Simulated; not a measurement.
**AlB3P4 (ordering on zincblende) by several functionals**

All numbers come from a plane-wave code. All values are calculated for a non-magnetic cell, which may be hypothetical.

Structure: an ordered 8-atom cell of AlB3P4 on the zincblende lattice (I-42m), at its r2SCAN minimum. The symmetry is I-42m (No. 121, tetragonal); conventional cell a = 4.797 Å, c = 9.541 Å, 13.72 Å³ an atom. B has 4 P at 2.03 Å; P has 3 B at 1.98–2.03 Å and 1 Al at 2.27 Å; B has 4 P at 1.98 Å; Al has 4 P at 2.27 Å.

```cif
data_structure
_symmetry_space_group_name_H-M 'I-42m'
_symmetry_Int_Tables_number 121
_cell_length_a 4.7969
_cell_length_b 4.7969
_cell_length_c 9.5407
_cell_angle_alpha 90.000
_cell_angle_beta 90.000
_cell_angle_gamma 90.000
_cell_volume 219.53
loop_
_atom_site_label
_atom_site_type_symbol
_atom_site_symmetry_multiplicity
_atom_site_Wyckoff_symbol
_atom_site_fract_x
_atom_site_fract_y
_atom_site_fract_z
_atom_site_occupancy
B1 B 4 d 0.00000 0.50000 0.25000 1
P1 P 8 i 0.22350 0.77650 0.36582 1
B2 B 2 b 0.50000 0.50000 0.00000 1
Al1 Al 2 a 0.00000 0.00000 0.00000 1
```

Relaxed lattice by functional, symmetry kept:
```json
{"functional": "PBE", "k mesh": "8×8×8", "a (Å)": "4.810", "c (Å)": "9.560", "volume (Å³/atom)": "13.82"}
{"functional": "r2SCAN", "k mesh": "8×8×8", "a (Å)": "4.797", "c (Å)": "9.541", "volume (Å³/atom)": "13.72"}
```

Band edges at fixed r2SCAN geometry:

| level | k mesh | gap (eV) | kind | edges | least direct gap (eV) | rough cost |
| --- | --- | --- | --- | --- | --- | --- |
| PBE | 8×8×8 | 0.93 | indirect | Γ → Γ–M (0.20) | 0.95 | 30 core-seconds |
| r2SCAN | 8×8×8 | 1.14 | indirect | Γ → Γ–M (0.20) | 1.18 | 40 core-seconds |
| HSE06 | 4×4×4 | 1.63 | indirect | Γ → Γ–M (0.20) | 1.65 | 4 core-minutes |
| PBE0 | 4×4×4 | 2.31 | indirect | Γ → Γ–M (0.20) | 2.33 | 4 core-minutes |

PBE: smearing of 0.02 eV; the others have fixed occupations.
Wave cutoffs: 420 eV, 500 eV (r2SCAN).
Points off the special ones are mesh points or PBE's searched band edges, reused at the other levels.
Costs come from shared machines and give only the order; PBE's includes the band path. The runs had 4 threads of Arm Neoverse V2, with other jobs on the host.

HSE06 gives an indirect gap of 1.63 eV, from Γ to Γ–M (0.20 of the way from Γ); the least direct gap is 1.65 eV at Γ. With r2SCAN, at Γ the top three valence levels group as 2+1 from the top, spread over 274 meV.

r2SCAN covers 31 % of the step from PBE to HSE06, while HSE06 needs about 6 times r2SCAN's rough cost (on a coarser mesh). Direct and least gap lie within 0.04 eV at some levels, so the kind of gap isn't settled.

r2SCAN (ground state on 6×6×6): The clamped-ion dielectric constant comes out as 9.17 in all directions. Born charges, averaged over directions: B -0.15 to +0.40, P -0.62, Al +1.81 e.

The splittings at Γ are without spin-orbit coupling, which regroups them where it is of like size.
